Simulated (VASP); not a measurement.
# SrO: MP2 energy

SrO, Fm-3m (no. 225), 2 atoms in the cell. HF, MP2; PAW potentials Sr_sv_GW, O_GW (PBE set).

## Input

INCAR.step1:
```
SYSTEM = SrO
ISMEAR = 0
SIGMA = 0.01
EDIFF = 1E-6
PREC = Accurate
LASPH = .TRUE.
LREAL = .FALSE.
LCHARG = .FALSE.
ENCUT = 450
GGA = PE
LWAVE = .TRUE.
ALGO = Normal
```

INCAR.step2:
```
SYSTEM = SrO
ISMEAR = 0
SIGMA = 0.01
EDIFF = 1E-7
PREC = Accurate
LASPH = .TRUE.
LREAL = .FALSE.
LCHARG = .FALSE.
ENCUT = 450
GGA = PE
LHFCALC = .TRUE.
AEXX = 1.0
ALDAC = 0.0
AGGAC = 0.0
HFRCUT = -1
PRECFOCK = Fast
LORBITALREAL = .TRUE.
ALGO = All
LWAVE = .TRUE.
```

INCAR.step3, as INCAR.step2 but for:
```
- EDIFF = 1E-7
- ALGO = All
+ EDIFF = 1E-8
+ ALGO = Exact
+ NELM = 1
+ NBANDS = 754
```

INCAR.step4, as INCAR.step3 but for:
```
- HFRCUT = -1
- ALGO = Exact
- NELM = 1
- NBANDS = 754
- LWAVE = .TRUE.
+ ALGO = ACFDTRK
+ NOMEGA = 6
+ LMP2LT = .TRUE.
+ KPAR = 2
+ NBANDS = 756
+ LWAVE = .FALSE.
```

KPOINTS:
```
k-points
0
Gamma
  2 2 2
```

POSCAR:
```
SrO
1.0
    0.0000000000      2.5663000000      2.5663000000
    2.5663000000      0.0000000000      2.5663000000
    2.5663000000      2.5663000000      0.0000000000
Sr O
1 1
Direct
    0.5000000000      0.5000000000      0.5000000000
    0.0000000000      0.0000000000      0.0000000000
```

Commands (each step's output is kept before the next begins):
```
cat potpaw_PBE.64/Sr_sv_GW/POTCAR potpaw_PBE.64/O_GW/POTCAR > POTCAR
cp INCAR.step1 INCAR
mpirun -np 4 vasp_std > vasp.out
cp INCAR.step2 INCAR
mpirun -np 4 vasp_std > vasp.out
cp INCAR.step3 INCAR
mpirun -np 4 vasp_std > vasp.out
cp INCAR.step4 INCAR
mpirun -np 4 vasp_std > vasp.out
```

## Result

- MP2 correlation energy (eV): -16.408
- Exchange part of the second-order energy (eV): 8.361
- Correlation energy at the largest cutoff (eV): -15.573
- Total energy in Hartree-Fock (eV): -30.395
- Total energy in MP2 (eV): -46.803

Correlation energy against the response cutoff (eV per cell); the program extrapolates from these:

| ENCUTGW (eV) | Correlation energy |
|---|---|
| 300 | -15.57 |
| 285.7 | -15.51 |
| 272.1 | -15.44 |
| 259.2 | -15.37 |
| 246.8 | -15.3 |
| 235.1 | -15.22 |
| 223.9 | -15.12 |
| 213.2 | -15.01 |

The starting orbitals have a gap of 12.83 eV on the mesh.

Limits: The cell's absolute correlation energy isn't converged; only differences at like settings carry meaning.

VASP 6.6.1 took 1040 s on 4 cores (Intel Xeon Platinum 8488C (Sapphire Rapids)), a shared host.
